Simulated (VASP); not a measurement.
**MoSe₂ (1T (CdI2) bulk): gaps by functional in VASP**

```
Mo Se
1.0
     3.30285    0.00000    0.00000
    -1.65143    2.86035    0.00000
     0.00000    0.00000    6.52006
Mo Se
1 2
Direct
  0.00000 0.00000 0.00000
  0.33333 0.66667 0.25842
  0.66667 0.33333 0.74158
```

All runs share this cell. Band v is the last that the valence electrons fill when counted band by band, and c is the next. A negative gap between them is a band overlap, as in a metal.

```
 level  gap (eV)  least direct gap (eV)  pressure (GPa)
   PBE     -0.87                   0.00             2.7
   LDA     -0.89                   0.00            -4.2
PBEsol     -0.89                   0.00            -1.9
```

Time and hardware: 3 timed runs behind this (inputs of 3 atoms) needed 2 to 2.2 min of wall time each, on one MPI rank of Intel Xeon Platinum 8488C. The hosts were shared with other jobs, which can slow a run.
